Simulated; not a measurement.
# ReP in the NiAs-type structure

Method: PBE, scalar-relativistic; no spin polarisation; PAW, 420 eV, Γ-centred 10×10×8 mesh, 0.05 eV Gaussian smearing; PAW files: the program's generated set soft_2.

```yaml
crystal:
  lattice:
    - [3.74867, 0.00000, 0.00000]
    - [-1.87433, 3.24644, 0.00000]
    - [0.00000, 0.00000, 5.08019]
  atoms:
    - { symbol: Re, position: [0.00000, 0.00000, 0.00000] }
    - { symbol: Re, position: [0.00000, 0.00000, 0.50000] }
    - { symbol: P, position: [0.33333, 0.66667, 0.25000] }
    - { symbol: P, position: [0.66667, 0.33333, 0.75000] }
```

This is a trial structure made by placing the elements on a prototype's sites, so it needn't be the stable form.

The geometry was relaxed with PBE and stays fixed; the gap of the first row includes a band path, the others are on their meshes. A negative pressure means that the level wants a smaller cell.

```tsv
level	k-mesh	gap (eV)	P (GPa)	rough cost (core-min)
PBE	10×10×8	metal	0.0	–
```

(1) One more run on this cell gave a gap of zero (metallic), a pressure of -9.8 GPa. Which level was it?
A. LDA (10×10×8)
B. PBE with spin–orbit coupling (10×10×8)
C. r²SCAN (10×10×8, 500 eV)
D. PBEsol (10×10×8)

(2) One more run on this cell gave a gap of zero (metallic), a pressure of 0.5 GPa. Which level was it?
A. LDA (10×10×8)
B. PBE with spin–orbit coupling (10×10×8)
C. r²SCAN (10×10×8, 500 eV)
D. PBEsol (10×10×8)

Answers:

(1) A.

(2) B.

The levels offered and not asked for:
```
 level           k-mesh  gap (eV)  P (GPa)  rough cost (core-min)
PBEsol          10×10×8     metal     -6.4                   0.08
r²SCAN  10×10×8, 500 eV     metal     -3.3                   0.23
```

**Reading the ladder.**

To first order a pressure P at this geometry moves the equilibrium volume by ΔV/V ≈ P/B0, with B0 = 210 GPa from PBE's equation of state: r²SCAN −3.28/210.1 = −1.6 %, about 15.2 Å³/atom; PBEsol −6.36/210.1 = −3.0 %, about 15.0 Å³/atom; LDA −9.79/210.1 = −4.7 %, about 14.7 Å³/atom (from 15.46). These are estimates, not relaxations.

The pressures rise from LDA over PBEsol to PBE. The gradient terms favour an uneven density and so weaken the binding; PBEsol's are smaller than PBE's, and LDA has none.

Pressures are a third of the stress tensor's trace; costs are rough, on shared cores (Arm Neoverse V2).
